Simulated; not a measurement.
# Structure search for Ge2Bi2S

These are results of DFT PBE, scalar-relativistic, plane waves, PAW, not measurements. All cells share a 420 eV cutoff and Γ-centred k meshes spaced at most about 0.3 Å⁻¹ (about 0.25 or finer for metals, 2π included). No spin polarisation.

Formation energies are uncorrected and refer to the elements' standard structures at the same level.

These are static total energies at zero pressure. Larger cells and other orderings weren't all tried, so the list isn't exhaustive. These runs have no spin–orbit coupling, which can matter for Bi. The reference form of S is held partly by dispersion forces, which this level lacks.

Invented guesses were relaxed alike, and ends that match in structure were merged. ΔE counts from the first row. Coordination counts Ge or S atoms around Bi (for each partner element, those within 1.25 times its shortest distance or 1.15 times the sum of covalent radii, where it is the nearest in units of that sum or under 1.3; the shortest distance is added where it is long for a bond; a slash parts the counts of unlike sites). The ends were matched against large subsets of the Crystallography Open Database and the Materials Project, so a missing match doesn't prove that a structure is unreported.

| # | reached from | type and space group | atoms | Å³/atom | coordination | ΔE (meV/atom) | gap on mesh (eV) | in databases |
| --- | --- | --- | --- | --- | --- | --- | --- | --- |
| 1 | random cell | P-3m1 (No. 164) | 5 | 25.2 | Bi 7 | 0 | 0.00 | no match |
| 2 | GdCo2B2 type (I4/mmm) | I4/mmm (No. 139) | 5 | 24.5 | Bi 8 | 64 | 0.00 | no match |
| 3 | random cell | P-3m1 (No. 164) | 5 | 32.8 | Bi 3 | 78 | 0.00 | no match |
| 4 | random cell | P4/mmm (No. 123) | 5 | 31.8 | Bi 6/8 from 3.8 Å | 693 | 0.00 | no match |
| 5 | random cell | P4/mmm (No. 123) | 5 | 43.6 | Bi 2 | 780 | 0.00 | no match |

The lowest: Space group P-3m1 (No. 164), trigonal, a = 3.942 Å, c = 9.376 Å. Ge is surrounded by 3 Ge at 2.64 Å, 3 Bi at 3.08 Å and 1 Bi at 3.41 Å; around Bi lie 3 S at 2.99 Å, 3 Ge at 3.08 Å and 1 Ge at 3.41 Å; around S lie 6 Bi at 2.99 Å. Its energy over the elements is +0.10 eV/atom. It can't be a ground state, since the elements alone are lower. An observed structure of this formula, if there is one, may be missing.

```yaml
crystal:
  lattice:
    - [3.94206, 0.00000, 0.00000]
    - [-1.97103, 3.41392, 0.00000]
    - [0.00000, 0.00000, 9.37561]
  atoms:
    - { symbol: Ge, position: [0.33333, 0.66667, 0.57092] }
    - { symbol: Ge, position: [0.66667, 0.33333, 0.42908] }
    - { symbol: Bi, position: [0.33333, 0.66667, 0.20707] }
    - { symbol: Bi, position: [0.66667, 0.33333, 0.79293] }
    - { symbol: S, position: [0.00000, 0.00000, 0.00000] }
```

The second: Space group I4/mmm (No. 139), tetragonal, a = 3.860 Å, c = 16.420 Å. Ge is surrounded by 4 Ge at 2.73 Å and 4 Bi at 3.13 Å; Bi has 4 Ge at 3.13 Å, 4 S at 3.18 Å, 1 Bi at 3.28 Å and 4 Bi at 3.86 Å; S has 8 Bi at 3.18 Å. Counting Ge or S atoms around Bi, the first has Bi 7 and the second has Bi 8. The first holds Ge–Ge nets (shortest 2.64 Å); in the second the shortest Ge–Ge distance is 2.73 Å, near bonding range too. Cells relaxed within their symmetry can be saddle points. Some structure types and database cells were kept out of the candidates from the start, so a known form may be missing.
